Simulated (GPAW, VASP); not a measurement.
This is a calculation of TaO2 for VASP 6.6.1. The cell comes from a database or a generator and needn't be the stable form of this composition.

INCAR

```
SYSTEM = TaO2
  PREC = Accurate
  ENCUT = 520
  EDIFF = 1E-6
  ISMEAR = 0
  SIGMA = 0.05
  LREAL = .FALSE.
  LASPH = .TRUE.
  NELM = 100
  ALGO = Normal
  ISIF = 2
  LWAVE = .FALSE.
  LCHARG = .FALSE.
  ISPIN = 2
  MAGMOM = 0 0 0
  LORBIT = 11
  LMAXMIX = 4
  LDAU = .TRUE.
  LDAUTYPE = 2
  LDAUL = 2 -1
  LDAUU = 2 0
  LDAUJ = 0 0
  LDAUPRINT = 1
  GGA = PE
  NBANDS = 22
```

Contents of KPOINTS:

```
regular mesh
0
G
  7 7 7
  0 0 0
```

Contents of POSCAR:

```
TaO2
1.0
    1.5280424400      0.8822157100      4.6198478000
   -1.5280424400      0.8822157100      4.6198478000
    0.0000000000     -1.7644314300      4.6198478000
Ta O
1 2
Direct
    0.0000000000      0.0000000000      0.0000000000
    0.2520000000      0.2520000000      0.2520000000
    0.7480000000      0.7480000000      0.7480000000
```

Potentials or basis: VASP PAW PBE potentials, release 64 (Ta_pv, O).

Run with:

```console
$ cat potpaw_PBE.64/Ta_pv/POTCAR potpaw_PBE.64/O/POTCAR > POTCAR
$ mpirun -np 1 vasp_std > vasp.out
```

Problem. Translate it to GPAW 26.7.0 (ASE script). Potentials or basis there: GPAW PAW data sets (gpaw-data 1.2.1), cutoff 800 eV.

Solution. As run (cutoffs and basis follow the program's own potentials, and thresholds, step limits or extra output files can differ):

Contents of run.py:

```python
from ase import Atoms
from ase.dft.bandgap import bandgap
from ase.io import write
from ase.units import GPa
from gpaw import GPAW, PW

atoms = Atoms(['Ta', 'O', 'O'],
              cell=[[1.5280424395, 0.8822157138, 4.6198478],
                    [-1.5280424395, 0.8822157138, 4.6198478],
                    [0.0, -1.7644314276, 4.6198478]],
              scaled_positions=[[0.0, 0.0, 0.0],
                                [0.252, 0.252, 0.252],
                                [0.748, 0.748, 0.748]],
              pbc=True)
atoms.set_initial_magnetic_moments([0.0, 0.0, 0.0])

calc = GPAW(mode=PW(800),
            xc='PBE',
            kpts={'size': (7, 7, 7), 'gamma': True},
            occupations={'name': 'methfessel-paxton', 'order': 0, 'width': 0.05},
            setups={'Ta': ':d,2.0'},
            spinpol=True,
            nbands=25,
            convergence={'density': 1e-05, 'energy': 1e-05},
            maxiter=150,
            txt='gpaw.txt')
atoms.calc = calc
energy = atoms.get_potential_energy()
forces = atoms.get_forces()
stress = atoms.get_stress()
calc.write('gs.gpw')
write('result.traj', atoms)
print(f'Energy: {energy:.6f} eV')
print('Forces (eV/A):')
print(forces.round(4))
print('Stress (GPa):', (stress / GPa).round(3))
print('Moments:', calc.get_magnetic_moments().round(3))
print('Fermi level:', round(calc.get_fermi_level(), 4), 'eV')
print(f'Gap: {bandgap(calc)[0]:.4f} eV, direct: {bandgap(calc, direct=True)[0]:.4f} eV')
```

Potentials or basis: GPAW PAW data sets (gpaw-data 1.2.1), pw.

Run with:

```bash
$ OMP_NUM_THREADS=1 python run.py
```

Both were run:

|  | VASP | GPAW |
| --- | --- | --- |
| Pressure | 2.3 GPa | 1.7 GPa |
| Largest force | 0.250 eV/Å | 0.302 eV/Å |
| Net moment | 0.00 μB per cell | 0.00 μB per cell |

The potentials hold 23 and 25 valence electrons a cell.

The magnetic state is the one that the start led to; the real crystal's order can differ.

How U acts hangs on each program's projectors.

Pressure is positive in compression.

Wall times: PBE+U single point in GPAW, 2.9 min on one thread of Arm Neoverse V2. Each time covers all that its run computed. The hosts were shared with other jobs, which can slow a run.
